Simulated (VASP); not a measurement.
# Ir2O3 (Pn-3m) in VASP: a series of runs

Runs on Ir2O3. Level: PBE. Tasks: single point, relaxation of cell and atoms.

Everything below comes from runs of VASP 6.6.1. Logs are shortened: lines on timing, memory, paths and dates and some standing lists are left out, and cuts for length are marked.

### Step 1. The structure

The structure is cubic, space group Pn-3m (No. 224). Conventional cell: a = 4.805 Å, b = 4.805 Å, c = 4.805 Å, α = 90.00°, β = 90.00°, γ = 90.00°. Ir (site symmetry -3m) is surrounded by 6 O at 2.08 Å. O (site symmetry -42m) is surrounded by 4 Ir at 2.08 Å.

The cell was built by a generator and needn't be a form met in nature.

### Step 2. Single point, PBE

INCAR reads:

```
SYSTEM = Ir2O3
ALGO = Fast ; EDIFF = 1E-7
ENCUT = 520 ; GGA = PE
ISIF = 2 ; ISMEAR = 0
LASPH = .TRUE. ; LCHARG = .FALSE.
LREAL = .FALSE. ; LWAVE = .FALSE.
NBANDS = 47 ; NELM = 100
PREC = Accurate ; SIGMA = 0.01
```

KPOINTS reads:

```
k-points
0
G
  8 8 8
  0 0 0
```

POSCAR reads:

```
Ir2O3
1.0
    4.8048599922      0.0000000000      0.0000000000
    0.0000000000      4.8048599922      0.0000000000
    0.0000000000      0.0000000000      4.8048599922
Ir O
4 6
Direct
    0.2500000000      0.2500000000      0.2500000000
    0.2500000000      0.7500000000      0.7500000000
    0.7500000000      0.7500000000      0.2500000000
    0.7500000000      0.2500000000      0.7500000000
    0.5000000000      0.0000000000      0.0000000000
    0.5000000000      0.0000000000      0.5000000000
    0.0000000000      0.5000000000      0.0000000000
    0.5000000000      0.5000000000      0.0000000000
    0.0000000000      0.5000000000      0.5000000000
    0.0000000000      0.0000000000      0.5000000000
```

Potentials or basis: VASP PAW PBE potentials, release 64 (Ir, O).

Launch:

```console
> cat potpaw_PBE.64/Ir/POTCAR potpaw_PBE.64/O/POTCAR > POTCAR
> mpirun -np 1 vasp_std > vasp.out
```

OUTCAR:

```text
SYSTEM = Ir2O3
   EDIFF = 1E-7
   ENCUT = 520
   GGA = PE
   ISIF = 2
   ISMEAR = 0
   LASPH = .TRUE.
   LREAL = .FALSE.
   NELM = 100
   PREC = Accurate

 ion  position               nearest neighbor table
   1  0.250  0.250  0.250-   5 2.08   6 2.08   7 2.08   8 2.08   9 2.08  10 2.08   2 3.40   3 3.40
                             4 3.40   2 3.40   4 3.40   2 3.40   3 3.40   2 3.40   3 3.40   4 3.40
   2  0.250  0.750  0.750-   5 2.08   6 2.08   7 2.08   8 2.08   9 2.08  10 2.08   1 3.40   3 3.40
                             4 3.40   1 3.40   3 3.40   1 3.40   4 3.40   1 3.40   3 3.40   4 3.40
   3  0.750  0.750  0.250-   5 2.08   6 2.08   7 2.08   8 2.08   9 2.08  10 2.08   1 3.40   2 3.40
                             4 3.40   2 3.40   4 3.40   1 3.40   4 3.40   4 3.40   1 3.40   2 3.40
   4  0.750  0.250  0.750-   5 2.08   6 2.08   7 2.08   8 2.08   9 2.08  10 2.08   1 3.40   2 3.40
                             3 3.40   1 3.40   3 3.40   2 3.40   3 3.40   3 3.40   1 3.40   2 3.40
   5  0.500  0.000  0.000-   1 2.08   2 2.08   3 2.08   4 2.08
   6  0.500  0.000  0.500-   1 2.08   2 2.08   3 2.08   4 2.08
   7  0.000  0.500  0.000-   1 2.08   2 2.08   3 2.08   4 2.08
   8  0.500  0.500  0.000-   1 2.08   2 2.08   3 2.08   4 2.08
   9  0.000  0.500  0.500-   1 2.08   2 2.08   3 2.08   4 2.08
  10  0.000  0.000  0.500-   1 2.08   2 2.08   3 2.08   4 2.08

  LATTYP: Found a simple cubic cell.
 ALAT       =     4.8048599922

  Lattice vectors:

 A1 = (   4.8048599922,   0.0000000000,   0.0000000000)
 A2 = (   0.0000000000,   4.8048599922,   0.0000000000)
 A3 = (   0.0000000000,   0.0000000000,   4.8048599922)

Analysis of symmetry for initial positions (statically):
=====================================================================
 Subroutine PRICEL returns:
 Original cell was already a primitive cell.

 Routine SETGRP: Setting up the symmetry group for a
 simple cubic supercell.

 Subroutine GETGRP returns: Found 48 space group operations
 (whereof 24 operations were pure point group operations)
 out of a pool of 48 trial point group operations.

The static configuration has the point symmetry T_d .
 The point group associated with its full space group is O_h .

Analysis of symmetry for dynamics (positions and initial velocities):
=====================================================================
 Subroutine PRICEL returns:
 Original cell was already a primitive cell.

 Routine SETGRP: Setting up the symmetry group for a
 simple cubic supercell.

 Subroutine GETGRP returns: Found 48 space group operations
 (whereof 24 operations were pure point group operations)
 out of a pool of 48 trial point group operations.

The dynamic configuration has the point symmetry T_d .
 The point group associated with its full space group is O_h .

 Subroutine INISYM returns: Found 48 space group operations
 (whereof 24 operations are pure point group operations),
 and found     1 'primitive' translations

----------------------------------------------------------------------------------------

                                     Primitive cell

  volume of cell :     110.9283

  direct lattice vectors                    reciprocal lattice vectors
     4.804859992  0.000000000  0.000000000     0.208122610  0.000000000  0.000000000
     0.000000000  4.804859992  0.000000000     0.000000000  0.208122610  0.000000000
     0.000000000  0.000000000  4.804859992     0.000000000  0.000000000  0.208122610

  length of vectors
     4.804859992  4.804859992  4.804859992     0.208122610  0.208122610  0.208122610

  position of ions in fractional coordinates (direct lattice)
     0.250000000  0.250000000  0.250000000
     0.250000000  0.750000000  0.750000000
     0.750000000  0.750000000  0.250000000
     0.750000000  0.250000000  0.750000000
     0.500000000  0.000000000  0.000000000
     0.500000000  0.000000000  0.500000000
     0.000000000  0.500000000  0.000000000
     0.500000000  0.500000000  0.000000000
     0.000000000  0.500000000  0.500000000
     0.000000000  0.000000000  0.500000000

  ion indices of the primitive-cell ions
   primitive index   ion index
                 1           1
                 2           2
                 3           3
                 4           4
                 5           5
                 6           6
                 7           7
                 8           8
                 9           9
                10          10

----------------------------------------------------------------------------------------

 KPOINTS: k-points

Automatic generation of k-mesh.
 Grid dimensions read from file:
 generate k-points for:    8    8    8

 Generating k-lattice:

  Cartesian coordinates                     Fractional coordinates (reciprocal lattice)
     0.026015326  0.000000000  0.000000000     0.125000000  0.000000000  0.000000000
     0.000000000  0.026015326  0.000000000     0.000000000  0.125000000  0.000000000
[... 46 lines left out ...]
   NSW    =      0    number of steps for IOM
   IBRION =     -1    ionic relax: 0-MD 1-quasi-New 2-CG
   NFREE  =      0    steps in history (QN), initial steepest desc. (CG)
   ISIF   =      2    stress and relaxation
   ISYM   =      2    0-nonsym 1-usesym 2-fastsym
   POTIM  = 0.5000    time-step for ionic-motion
   TEBEG  =    0.0;   TEEND  =   0.0 temperature during run
   PSTRESS=    0.0 pullay stress
   NELECT =      72.0000    total number of electrons
   NUPDOWN=      -1.0000    fix difference up-down
   EMIN   =  10.00;   EMAX   =-10.00  energy-range for DOS
   EFERMI =   0.00;   METHOD = LEGACY
   ISMEAR =     0;   SIGMA  =   0.01  broadening in eV -4-tet -1-fermi 0-gaus
   EFERMI_NEDOS =   21; number of points for ismear=-14 and -15
   IALGO  =     68    algorithm
   IMIX   =      4    mixing-type and parameters
     AMIX     =   0.40;   BMIX     =  1.00
     AMIX_MAG =   1.60;   BMIX_MAG =  1.00
  volume/ion in A,a.u.               =      11.09        74.86
  Fermi-wavevector in a.u.,A,eV,Ry     =   1.417441  2.678575 27.335987  2.009138
  Thomas-Fermi vector in A             =   2.538671
   LORBIT       =      0    0 simple, 1 ext, 2 COOP (PROOUT), +10 PAW based schemes
   GGA     = PE    functional components
   LHFCALC =     F    Hartree Fock is set to
   AEXX    =    0.0000 exact exchange contribution
   IVDW    =     0    specifies the selected vdW correction
   LEPSILON=     F    determine dielectric tensor
   LRPA    =     F    only Hartree local field effects (RPA)
 non-spin polarized calculation
 RMM-DIIS sequential band-by-band and
 Gauss-broadening in eV      SIGMA  =   0.01
  energy-cutoff  :      520.00
  volume of cell :      110.93
 maximum number of plane-waves:      3016
 NGX is ok and might be reduce to    36
   NGX = 17   NGY = 17   NGZ = 17

 number of electron      71.9999981 magnetization

 Free energy of the ion-electron system (eV)
  ---------------------------------------------------
  ext. energy  EPLUGINS =         0.00000000
  ---------------------------------------------------
  free energy    TOTEN  =       -68.54923562 eV

  energy without entropy =      -68.54923562  energy(sigma->0) =      -68.54923562

 E-fermi :   6.9226     XC(G=0): -12.2980

 val. band max:        6.8375574797   @ k =   0.0000   0.0000   0.0000
 cond. band min:       7.0543172043   @ k =   0.0000   0.0000   0.0000
 fundamental gap:      0.2167597246
 Fermi energy:         6.9226404408

 k-point     1 :       0.0000    0.0000    0.0000
  band No.  band energies     occupation
      1     -15.0540      2.00000
      2     -13.4190      2.00000
      3     -13.4190      2.00000
      4     -13.1559      2.00000
      5     -13.1559      2.00000
      6     -11.9646      2.00000
[... 39 lines left out ...]
     46      10.2393      0.00000
     47      16.0634      0.00000

 k-point     2 :       0.1250    0.0000    0.0000
  band No.  band energies     occupation
      1     -14.9981      2.00000
      2     -13.4853      2.00000
      3     -13.4103      2.00000
      4     -13.1672      2.00000
      5     -13.1231      2.00000
      6     -12.0341      2.00000
[... 1092 lines left out ...]
 k-point    24 :       0.5000    0.3750    0.1250
  band No.  band energies     occupation
      1     -14.0428      2.00000
      2     -14.0308      2.00000
      3     -13.5796      2.00000
      4     -13.2861      2.00000
      5     -12.8674      2.00000
      6     -12.8563      2.00000
[... 39 lines left out ...]
     46      12.7254      0.00000
     47      13.8427      0.00000

 [... further k-points ...]
[... 5 lines left out ...]
  --------------------------------------------------------------------------------------
  -------------------------------------------------------------------------------------
  Total        1.1455266      1.1455266      1.1455266      0.0000000      0.0000000     -0.0000000
  in kB       16.5452581     16.5452581     16.5452581      0.0000000      0.0000000     -0.0000000
  external PRESSURE =      16.5452581 kB  Pullay stress =       0.0000000 kB

 VOLUME and BASIS-vectors are now :
 -----------------------------------------------------------------------------
  energy-cutoff  :      520.00
  volume of cell :      110.93
      direct lattice vectors                 reciprocal lattice vectors
     4.804859992  0.000000000  0.000000000     0.208122610  0.000000000  0.000000000
     0.000000000  4.804859992  0.000000000     0.000000000  0.208122610  0.000000000
     0.000000000  0.000000000  4.804859992     0.000000000  0.000000000  0.208122610

 POSITION                                       TOTAL-FORCE (eV/Angst)
 -----------------------------------------------------------------------------------
      1.20121      1.20121      1.20121        -0.000000     -0.000000     -0.000000
      1.20121      3.60364      3.60364        -0.000000      0.000000     -0.000000
      3.60364      3.60364      1.20121        -0.000000      0.000000     -0.000000
      3.60364      1.20121      3.60364         0.000000      0.000000      0.000000
      2.40243      0.00000      0.00000         0.000000     -0.000000      0.000000
      2.40243      0.00000      2.40243         0.000000     -0.000000     -0.000000
      0.00000      2.40243      0.00000         0.000000     -0.000000      0.000000
      2.40243      2.40243      0.00000         0.000000     -0.000000      0.000000
      0.00000      2.40243      2.40243         0.000000     -0.000000     -0.000000
      0.00000      0.00000      2.40243         0.000000      0.000000      0.000000
 -----------------------------------------------------------------------------------
    total drift:                               -0.000000      0.000000     -0.000000

  FREE ENERGIE OF THE ION-ELECTRON SYSTEM (eV)
  ---------------------------------------------------
  free  energy   TOTEN  =       -68.5492356235 eV

  energy  without entropy=      -68.5492356235  energy(sigma->0) =      -68.54923562
```

Wall time 1.8 min (1 thread of Intel Xeon Platinum 8488C (Sapphire Rapids), shared host); peak memory 0.29 GiB.

What came out:

```yaml
Free_energy: -68.5492 eV
Pressure: 1.7 GPa
Band_gap_on_the_k_mesh: 0.22 eV, direct
```

Levels at points of the mesh, in eV from the valence-band top:
| k point | band 32 | band 33 | band 34 | band 35 | band 36 | band 37 | band 38 | band 39 | band 40 | band 41 |
| --- | --- | --- | --- | --- | --- | --- | --- | --- | --- | --- |
| (0.00, 0.00, 0.00) | -1.29 | -1.29 | 0.00 | 0.00 | 0.00 | 0.22 | 0.22 | 2.06 | 2.06 | 2.06 |
| (0.50, 0.00, 0.00) | -1.50 | -0.80 | -0.80 | -0.16 | -0.16 | 0.82 | 0.82 | 2.00 | 2.00 | 2.36 |
| (0.50, 0.50, 0.00) | -1.34 | -0.65 | -0.65 | -0.49 | -0.49 | 1.39 | 1.39 | 1.64 | 1.64 | 1.70 |
| (0.50, 0.50, 0.50) | -1.61 | -1.61 | -0.35 | -0.35 | -0.35 | 0.29 | 0.29 | 0.29 | 3.15 | 3.15 |

Caveat: spin-orbit coupling is left out, which moves the levels of the heavy elements. Expect the measured gap to be larger: semilocal functionals such as PBE lack the derivative discontinuity.

### Step 3. Single point, PBE, collinear spin, typed start (species swapped into the Ag2O3 type (Pn-3m, No. 224))

INCAR reads:

```
SYSTEM = Ir2O3
PREC = Accurate
ENCUT = 520
EDIFF = 1E-6
ISMEAR = 0
SIGMA = 0.15
LREAL = .FALSE.
LASPH = .TRUE.
NELM = 150
ALGO = Normal
ISIF = 2
LWAVE = .FALSE.
LCHARG = .TRUE.
ISPIN = 2
MAGMOM = 1 1 1 1 0 0 0 0 0 0
LORBIT = 11
LMAXMIX = 4
GGA = PE
LELF = .TRUE.
LVHAR = .TRUE.
NBANDS = 51
```

KPOINTS reads:

```
regular mesh
0
G
  3 3 3
  0 0 0
```

POSCAR, as its differences from that of step 2:

```diff
@@ -2,5 +2,5 @@
 1.0
-    4.8048599922      0.0000000000      0.0000000000
-    0.0000000000      4.8048599922      0.0000000000
-    0.0000000000      0.0000000000      4.8048599922
+    4.8045448411      0.0000000000      0.0000000000
+    0.0000000000      4.8045448411      0.0000000000
+    0.0000000000      0.0000000000      4.8045448411
 Ir O
```

Potentials or basis: VASP PAW PBE potentials, release 64 (Ir, O).

Launch:

```console
> cat potpaw_PBE.64/Ir/POTCAR potpaw_PBE.64/O/POTCAR > POTCAR
> mpirun -np 1 vasp_std > vasp.out
```

Wall time 35 s (1 thread of Intel Xeon Platinum 8488C (Sapphire Rapids), shared host); peak memory 0.25 GiB.

It converged, with:

```
Free energy                                           : -68.5254 eV
Pressure                                              : 1.9 GPa
Band gap on the k mesh                                : 0.22 eV, direct
Net moment                                            : 0.00 μB per cell
Valence electrons inside the program's atomic spheres : Ir 8.09; O 4.98
```

Levels at points of the mesh, in eV from the valence-band top:
Spin up:
```csv
k point,band 34,band 35,band 36,band 37,band 38,band 39
"(0.00, 0.00, 0.00)",0.00,0.00,0.00,0.22,0.22,2.07
```
Spin down:
```
           k point  band 32  band 33  band 34  band 35  band 36  band 37  band 38  band 39  band 40  band 41
(0.00, 0.00, 0.00)    -1.29    -1.29     0.00     0.00     0.00     0.22     0.22     2.07     2.07     2.07
```

Caveat: the k mesh is coarse (spacing up to 0.44 Å⁻¹), so the values aren't converged; spin-orbit coupling is left out, which moves the levels of the heavy elements; an odd mesh through Γ misses points on the zone boundary, where band edges often lie.

### Step 4. Relaxation of cell and atoms, PBE, collinear spin, typed start (species swapped into the Ag2O3 type (Pn-3m, No. 224))

INCAR reads:

```
  PREC = Accurate
  ENCUT = 600
  EDIFF = 1E-7
  ISMEAR = 0
  SIGMA = 0.15
  LREAL = False
  LASPH = True
  NELM = 150
  ALGO = Fast
  ISIF = 3
  LWAVE = False
  LCHARG = False
  ISPIN = 2
  MAGMOM = 1 1 1 1 0 0 0 0 0 0
  LORBIT = 11
  LMAXMIX = 4
  GGA = PE
  IBRION = 2
  NSW = 36
  EDIFFG = -0.08
```

KPOINTS reads:

```
regular mesh
0
Gamma
  3 3 3
```

POSCAR, as its differences from that of step 3:

```diff
@@ -2,5 +2,5 @@
 1.0
-    4.8045448411      0.0000000000      0.0000000000
-    0.0000000000      4.8045448411      0.0000000000
-    0.0000000000      0.0000000000      4.8045448411
+    4.5863298700      0.0000000000      0.0000000000
+    0.0000000000      4.5863298700      0.0000000000
+    0.0000000000      0.0000000000      4.5863298700
 Ir O
```

Launch:

```console
> cat potpaw_PBE.64/Ir/POTCAR potpaw_PBE.64/O/POTCAR > POTCAR
> mpirun -np 1 vasp_std > vasp.out
```

Run time: 3.5 min. Hardware: 1 thread of Intel Xeon Platinum 8488C (Sapphire Rapids), shared host; peak memory 0.31 GiB.

It converged, with:

- Free energy: -68.5146 eV
- Relaxed volume: 11.21 Å³/atom
- Relaxed cell: a = 4.821 Å, b = 4.821 Å, c = 4.821 Å, α = 90.00°, β = 90.00°, γ = 90.00°
- Space group after relaxing (to 0.05 Å): Pn-3m (No. 224)
- Energy gained by relaxing: 222.0 meV/atom
- Ionic steps: 4
- Pressure after relaxing: -0.8 GPa
- Band gap on the k mesh: 0.19 eV, direct
- Net moment: 0.00 μB per cell
- Valence electrons inside the program's atomic spheres: Ir 8.06; O 4.97

Step by step:
```
step  energy change (eV)  largest force (eV/Å)  pressure (GPa)  volume (Å³)
   1              0.0000                0.0000           54.05        96.47
   2              3.5072                0.0000          -36.62       149.42
   3             -2.2020                0.0000           -3.61       113.35
   4             -2.2199                0.0000           -0.81       112.06
```

Final structure:
```
Ir O
1.0
     4.82112    0.00000    0.00000
     0.00000    4.82112    0.00000
     0.00000    0.00000    4.82112
Ir O
4 6
Direct
  0.25000 0.25000 0.25000
  0.25000 0.75000 0.75000
  0.75000 0.75000 0.25000
  0.75000 0.25000 0.75000
  0.50000 0.00000 0.00000
  0.50000 0.00000 0.50000
  0.00000 0.50000 0.00000
  0.50000 0.50000 0.00000
  0.00000 0.50000 0.50000
  0.00000 0.00000 0.50000
```

Levels at points of the mesh, in eV from the valence-band top:
Spin up:
```tsv
k point	band 32	band 33	band 34	band 35	band 36	band 37	band 38	band 39	band 40	band 41
(0.00, 0.00, 0.00)	-1.27	-1.27	0.00	0.00	0.00	0.19	0.19	2.04	2.04	2.04
```
Spin down:
```
           k point  band 33  band 34  band 35  band 36  band 37  band 38  band 39  band 40
(0.00, 0.00, 0.00)    -1.27     0.00     0.00     0.00     0.19     0.19     2.04     2.04
```

Caveat: the k mesh is coarse (spacing up to 0.46 Å⁻¹), so the values aren't converged; the volume moved by over 15 % at a fixed basis, so the end points are rough; spin-orbit coupling is left out, which moves the levels of the heavy elements; an odd mesh through Γ misses points on the zone boundary, where band edges often lie; the relaxation stopped at a loose force limit of 0.08 eV/Å, so its end isn't a converged minimum.

### Step 5. Overview

| task | spin | cell | k mesh | cutoff (eV) | smearing | mesh quality | gap on the mesh (eV) | pressure (GPa) | moment (μB) |
| --- | --- | --- | --- | --- | --- | --- | --- | --- | --- |
| single point | off | as given | 8 × 8 × 8 | 520 | gaussian 0.01 eV | not flagged | 0.22 | 1.7 | - |
| single point | collinear, typed start | species swapped into the Ag2O3 type (Pn-3m, No. 224) | 3 × 3 × 3 | 520 | gaussian 0.15 eV | coarse | 0.22 | 1.9 | 0.00 |
| relaxation of cell and atoms | collinear, typed start | relaxed from: species swapped into the Ag2O3 type (Pn-3m, No. 224) | 3 × 3 × 3 | 600 | gaussian 0.15 eV | coarse | 0.19 | -0.8 | 0.00 |

Alike in all rows: level PBE; potentials or basis VASP PAW PBE potentials, release 64 (Ir, O).

Caveats: some runs use coarse meshes; spin-orbit coupling is left out, which moves the levels of the heavy elements; an odd mesh through Γ misses points on the zone boundary, where band edges often lie (some runs); the volume moved by over 15 % at a fixed basis, so the end points are rough (some runs); the relaxation stopped at a loose force limit of 0.08 eV/Å, so its end isn't a converged minimum (some runs).

Total energies depend on the potentials used, so only differences within one code and one set of settings carry meaning.
